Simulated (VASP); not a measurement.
VASP 6.6.1 run: CuCl

INCAR

```
LREAL = .FALSE.
ALGO = Normal
LASPH = .TRUE.
ISMEAR = 0
LCHARG = .FALSE.
PREC = Accurate
IBRION = -1
EDIFF = 1E-7
NELMDL = -12
SIGMA = 0.01
NELM = 100
ENCUT = 520
ISIF = 2
METAGGA = R2SCAN
LWAVE = .FALSE.
NBANDS = 16
NSW = 0
```

KPOINTS

```
KPOINTS created by Atomic Simulation Environment
0
Gamma
8 8 8
0 0 0
```

POSCAR

```
Cu Cl
 1.0000000000000000
    -0.0000000000000000    2.5407719085678253    2.5407719085678253
     2.5407719085678253   -0.0000000000000000    2.5407719085678253
     2.5407719085678253    2.5407719085678253    0.0000000000000000
 Cu  Cl
   1   1
Cartesian
  0.0000000000000000  0.0000000000000000  0.0000000000000000
  2.5407719085678249  2.5407719085678249  2.5407719085678249
```

The recommended PBE PAW datasets give the neutral cell 18 valence electrons.

Command

```
mpirun -np 1 vasp_std
```

OSZICAR

```
N       E                     dE             d eps       ncg     rms          rms(c)
DAV:   1     0.917322766410E+02    0.91732E+02   -0.87879E+03   960   0.147E+03
DAV:   2    -0.131132037572E+02   -0.10485E+03   -0.95438E+02  1016   0.268E+02
DAV:   3    -0.211892283063E+02   -0.80760E+01   -0.79255E+01  1192   0.754E+01
DAV:   4    -0.213541909276E+02   -0.16496E+00   -0.16482E+00  1096   0.103E+01
DAV:   5    -0.213597378944E+02   -0.55470E-02   -0.55467E-02  1344   0.212E+00
DAV:   6    -0.213598456831E+02   -0.10779E-03   -0.10779E-03  1160   0.207E-01
DAV:   7    -0.213598491965E+02   -0.35133E-05   -0.35126E-05  1360   0.321E-02
DAV:   8    -0.213598492872E+02   -0.90711E-07   -0.91062E-07   976   0.303E-03
DAV:   9    -0.213598492923E+02   -0.50809E-08   -0.51567E-08   912   0.736E-04
DAV:  10    -0.213598492927E+02   -0.37380E-09   -0.67933E-10   832   0.214E-04
...
DAV:  15    -0.176990487652E+02   -0.10345E-01   -0.21639E-01   992   0.975E+00    0.121E+00
DAV:  16    -0.176905867661E+02    0.84620E-02   -0.40400E-02  1208   0.511E+00    0.112E-01
DAV:  17    -0.176905133619E+02    0.73404E-04   -0.19060E-03  1128   0.432E-01    0.893E-02
DAV:  18    -0.176905266286E+02   -0.13267E-04   -0.53112E-04  1376   0.241E-01    0.807E-02
DAV:  19    -0.176904592222E+02    0.67406E-04   -0.25711E-04  1024   0.314E-01    0.123E-02
DAV:  20    -0.176904627871E+02   -0.35649E-05   -0.98531E-06  1448   0.518E-02    0.876E-03
DAV:  21    -0.176904633037E+02   -0.51662E-06   -0.77586E-07  1440   0.173E-02    0.107E-03
DAV:  22    -0.176904631310E+02    0.17273E-06   -0.10696E-07   624   0.466E-03    0.615E-04
DAV:  23    -0.176904631649E+02   -0.33851E-07   -0.15489E-08   488   0.138E-03
   1 F= -.17690463E+02 E0= -.17690463E+02  d E =-.103112E-16
```

Standard output (part)

```
POSCAR found type information on POSCAR CuCl
 POSCAR found :  2 types and       2 ions
 LDA part: xc-table for (None), standard interpolation
 POSCAR, INCAR and KPOINTS ok, starting setup
 WAVECAR not read
 entering main loop
```

From OUTCAR

```
k-points           NKPTS =     29   k-points in BZ     NKDIM =     29   number of bands    NBANDS=     16

   NELECT =      18.0000    total number of electrons

   dimension x,y,z NGX =    28 NGY =   28 NGZ =   28
   dimension x,y,z NGXF=    56 NGYF=   56 NGZF=   56

  energy-cutoff  :      520.00
  volume of cell :       32.80
      direct lattice vectors                 reciprocal lattice vectors
     0.000000000  2.540771909  2.540771909    -0.196790589  0.196790589  0.196790589
     2.540771909  0.000000000  2.540771909     0.196790589 -0.196790589  0.196790589
     2.540771909  2.540771909  0.000000000     0.196790589  0.196790589 -0.196790589

 k-points in reciprocal lattice and weights: KPOINTS created by Atomic Simulation Env
   0.00000000  0.00000000  0.00000000       0.002
   0.12500000  0.00000000  0.00000000       0.016
   0.25000000  0.00000000  0.00000000       0.016
   0.37500000  0.00000000  0.00000000       0.016
   0.50000000  0.00000000  0.00000000       0.008
   0.12500000  0.12500000  0.00000000       0.012
   0.25000000  0.12500000  0.00000000       0.047
   0.37500000  0.12500000  0.00000000       0.047
   ...

 E-fermi :   5.7073

 k-point     1 :       0.0000    0.0000    0.0000
  band No.  band energies     occupation
      1     -12.5329      2.00000
      2       1.7441      2.00000
      3       1.7441      2.00000
      4       1.7441      2.00000
      5       4.0088      2.00000
      6       4.0089      2.00000
      7       4.0089      2.00000
      8       4.0225      2.00000
      9       4.0225      2.00000
     10       6.5378      0.00000
     11      15.5067      0.00000
     12      15.5067      0.00000
     13      15.5068      0.00000
     14      18.6637      0.00000
     15      18.6637      0.00000
     16      18.7439      0.00000

 k-point     2 :       0.1250    0.0000    0.0000
  band No.  band energies     occupation
      1     -12.4258      2.00000
      2       0.9087      2.00000
      3       1.4922      2.00000
      4       1.4922      2.00000
      5       4.0652      2.00000
      6       4.0652      2.00000
      7       4.1115      2.00000
      8       4.3270      2.00000
      9       4.3271      2.00000
     10       7.3569      0.00000
     11      14.3500      0.00000
     12      15.3466      0.00000
     13      15.3467      0.00000
     14      16.9983      0.00000
     15      16.9984      0.00000
     16      18.6842      0.00000

 k-point     3 :       0.2500    0.0000    0.0000
  band No.  band energies     occupation
      1     -12.1488      2.00000
      2      -0.5365      2.00000
      3       1.0384      2.00000
      4       1.0384      2.00000
      5       4.2020      2.00000
      6       4.2020      2.00000
      7       4.2669      2.00000
      8       4.9242      2.00000
      9       4.9243      2.00000
     10       8.7338      0.00000
     11      13.0101      0.00000
     12      14.0059      0.00000
     13      14.0060      0.00000
     14      17.4073      0.00000
     15      17.4073      0.00000
     16      18.2940      0.00000

 ...

  Total       -0.0091558     -0.0091558     -0.0091558      0.0000000      0.0000000      0.0000000
  in kB       -0.4471755     -0.4471755     -0.4471755      0.0000000      0.0000000      0.0000000
  external PRESSURE =      -0.4471755 kB  Pullay stress =       0.0000000 kB

 POSITION                                       TOTAL-FORCE (eV/Angst)
 -----------------------------------------------------------------------------------
      0.00000      0.00000      0.00000        -0.000000     -0.000000     -0.000000
      2.54077      2.54077      2.54077         0.000000      0.000000      0.000000
 -----------------------------------------------------------------------------------
    total drift:                                0.000000      0.000000      0.000000

  FREE ENERGIE OF THE ION-ELECTRON SYSTEM (eV)
  ---------------------------------------------------
  free  energy   TOTEN  =       -17.6904631649 eV

  energy  without entropy=      -17.6904631649  energy(sigma->0) =      -17.69046316
```

It converged. Results: gap between bands v and c on the k mesh 0.88 eV; least direct gap on the k mesh 2.20 eV; pressure 0.0 GPa. Band v is the last that the valence electrons fill when counted band by band, and c is the next.

On sound settings r²SCAN gives a gap of 0.88 eV on its mesh and a pressure of 0.0 GPa for the intended cell.

The run took about 70 s on one core of a shared host (Intel Xeon Platinum 8488C) and held 0.17 GiB at most.
